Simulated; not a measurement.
input.yaml

```yaml
crystal:
  lattice:
    - [2.604150106, 0.0, 0.0]
    - [0.0, 2.604150106, 0.0]
    - [0.0, 0.0, 2.604150106]
  atoms:
    - { symbol: Pt, position: [0.0, 0.0, 0.0] }
hamiltonian:
  xc: r2scan
  pseudopotentials:
    kind: paw
    paw:
      Pt: "pseudopotentials/Pt.paw"
basis:
  ecutwfc: 500
  fft_grid_basis: typed
kpoints:
  mp_grid: { grid: [20, 20, 20], shift: [0, 0, 0] }
magnetization:
  spin_polarized: false
scf:
  occupations: { method: fermi_dirac, width: 0.1 }
```

Terminal output

```
Engine: dft, x86_64-unknown-linux-gnu
Pseudopotentials: kind: paw
Pseudopotential: Pt, paw, valence charge 18, recommended cutoff 500 eV (meta_gga) 
Functional definition: r2SCAN
  parameter k0 = 0.174
  parameter k1 = 0.065
  parameter a1 = 4.9479
  exchange = r2scan_x(k0 = k0, k1 = k1, a1 = a1)
  correlation = r2scan_c
Crystal: 1 atoms, lattice volume = 17.660 Å³
Basis set: ecut = 500 eV, 461 PW (Γ), exchange–correlation on 80×80×80 points (64 copies of the dense FFT grid, shifted against one another)
Bands: 13, of which v1, the nominal top of the filled ones, is band 9 counted from 1 (8 counted from 0)
Symmetry: 48 space group operations
Space group: Pm-3m (ITA 221), of the structure as read, at distance tolerance 2.6e-5 Å
k-points: 286 of 8000
Non-local potential: Pt, projectors of the file, l = 0: 3, l = 1: 2, l = 2: 2, l = 3: 1
PAW form: soft (Blöchl's): semilocal exchange-correlation on the pseudo side does not see the compensation charge
PAW frozen core: Pt, regenerated for the run's functional (the file was generated under x = pbe(κ = 0.804, μ = 0.2195149727645171), c = pbe(β = 0.06672455060314922))
PAW one-centre angular grid: Pt, 590 points (default); XC on 160 Gauss nodes
Initial density: superposition of atomic densities (neutral atoms: chi_scale 0, normalization atom), corrected by the library's trained network
Initial wavefunctions: pseudopotential atomic-orbital guess
Functional: x = r2scan, c = r2scan; τ floored in thin density (d = 2e-4 eV/Å³)
SCF iter   1: F=—  HF=-12536.372107 eV  |F-HF|=—  |Δ(HF+E_count)|=         —  Δρ=1.35e-2  dr2=2.42e-2  dr2_τ=1.91e-2  ethr=1.77e-3  ⟨swp⟩=4.9  Hψ=19882  notcnv=0
SCF iter   2: F=—  HF=-12536.378418 eV  |F-HF|=—  |Δ(HF+E_count)|=   6.31e-3  Δρ=6.46e-3  dr2=4.83e-3  dr2_τ=6.39e-4  ethr=1.34e-4  ⟨swp⟩=2.1  Hψ=6772  notcnv=0
SCF iter   3: F=—  HF=-12536.378151 eV  |F-HF|=—  |Δ(HF+E_count)|=   2.66e-4  Δρ=8.53e-4  dr2=5.68e-5  dr2_τ=9.19e-6  ethr=2.69e-5  ⟨swp⟩=2.1  Hψ=4834  notcnv=0
SCF iter   4: F=—  HF=-12536.378199 eV  |F-HF|=—  |Δ(HF+E_count)|=   4.72e-5  Δρ=1.17e-4  dr2=1.26e-6  dr2_τ=2.75e-7  ethr=3.15e-7  ⟨swp⟩=2.2  Hψ=5165  notcnv=0
iter 5 did not close the SCF: its close was put off for the readings that it lacked (scf_convergence_deferred on its scf_iter line)
SCF iter   5: F=-12536.378200 eV  HF=-12536.378200 eV  |F-HF|=2.52e-8  |Δ(HF+E_count)|=   1.06e-6  Δρ=2.13e-5  dr2=1.80e-8  dr2_τ=8.29e-9  ethr=6.98e-9  ⟨swp⟩=2.1  Hψ=5605  notcnv=0
SCF iter   6: F=-12536.378200 eV  HF=-12536.378200 eV  |F-HF|=6.46e-10  |Δ(HF+E_count)|=   2.97e-8  Δρ=3.54e-6  dr2=1.38e-9  dr2_τ=2.85e-10  ethr=1.00e-10  ⟨swp⟩=1.0  Hψ=10094  notcnv=0
SCF 1 converged in 6 iterations: F = -12536.378200 eV  dr2 = 1.38e-9
SCF converged after 6 iterations
Free energy (F): -12536.378200 eV
Harris-Foulkes:  -12536.378200 eV  (|F-HF|=6.46e-10)
Internal energy: -12536.335099 eV  (E = F + TS)
E sigma→0 (E₀):  -12536.356649 eV
Entropy (-TS):   -0.043100 eV (-43.100 meV/atom)
Fermi energy:    18.660467 eV
--- Per-component energies (eV) ---
  E_band       = -218.669453
  E_kinetic    = 638.433081
  E_local      = -1765.229383  (includes V_loc(G=0)·N_el)
  E_nonlocal   = 202.529479
  E_hartree    = 660.042184
  E_xc         = -249.865783
  E_vxc        = -337.134418  (∫ρ·V_xc dr)
  E_paw        = -9480.422256  (= ΣΔE_a)
  E_vpaw       = -298.943748  (= ΣTr[D̂ρ^β])
  E_aug_tail   = 0.000125  (compensation charges beyond the density's cutoff)
  E_vtau       = 21.589467  (kinetic-family band-sum trace: ∫τ·v_τ [+ j·A + Jᵃ·Aᵃ] dr)
  E_ewald      = -2541.591052
  E_core_change = -0.231494  (= ΣΔE_core)
  E_smearing   = -0.043100  (= −TS)
  E_closure    = -0.000000  (closes the sum)
  Σ components = -12536.378200   (vs F -12536.378200, Δ=0.00e0)
```

Launched by

```sh
dft run input.yaml --threads 1 --pin off --max-ram 3584MiB --backend cpu --events-out ev --progress --plain --runs-dir out
```

On 1 thread of Intel(R) Xeon(R) Platinum 8259CL CPU @ 2.50GHz (Skylake/Cascade Lake) (shared host) this took about 8.1 s of wall time and 7.9 s of CPU time.
